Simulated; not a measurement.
**Cs₂Tl: stable or not**

The structure comes from a generated guess, relaxed at this level; another structure or a mixture of phases may lie lower.

Level of theory: DFT PBE, scalar-relativistic, plane waves, PAW. Plane waves to 420 eV, an 8×8×8 mesh through Γ for the 3-atom cell and 0.10 eV Gaussian smearing; no spin polarisation.

```cif
data_structure
_symmetry_space_group_name_H-M 'P 1'
_symmetry_Int_Tables_number 1
_cell_length_a 6.7828
_cell_length_b 6.7828
_cell_length_c 6.7828
_cell_angle_alpha 60.000
_cell_angle_beta 60.000
_cell_angle_gamma 60.000
_cell_volume 220.65
loop_
_atom_site_label
_atom_site_type_symbol
_atom_site_fract_x
_atom_site_fract_y
_atom_site_fract_z
_atom_site_occupancy
Cs1 Cs 0.25000 0.25000 0.25000 1
Cs2 Cs 0.75000 0.75000 0.75000 1
Tl1 Tl 0.00000 0.00000 0.00000 1
```

The zero of energy is the elements' standard structures at the same level; no fitted shifts are applied.

**Question.** These tests were run: energy against the elements; phonons at Γ; elastic tensor. What do they show?

**Answer.**

```csv
test,result
energy against the elements,+0.10 eV/atom
phonons at Γ,lowest optical mode 38 cm⁻¹
elastic tensor,least eigenvalue 1 GPa
```

It fails one test: energy against the elements. It may still be a metastable minimum. Undecided within the accuracy: elastic tensor.

Spin–orbit coupling, which can matter for Tl, is left out. The cell is a metal run without spin; a magnetic state may lie lower. The run for the phonons used an 8×8×8 k mesh and Fermi–Dirac smearing of 0.15 eV. The run for the elastic tensor used an 8×8×8 k mesh and Fermi–Dirac smearing of 0.15 eV.

Wall times, where recorded: PBE single point (3 atoms), 3.3 s; PBE cell relaxation (2 runs, 3 atoms), 36 to 38 s each; PBE phonon run, 2.9 min; PBE elastic-constant run (3 atoms), 8.3 min. They ran on one thread of Arm Neoverse N1. Launch command: `dft run input.yaml --threads 1 --pin off --max-ram 2048MiB --backend cpu --events-out ev --progress --plain --runs-dir out`. The times give a sense of scale, and aren't a controlled comparison. The hosts were shared, so the times are rough. The program was a development build.
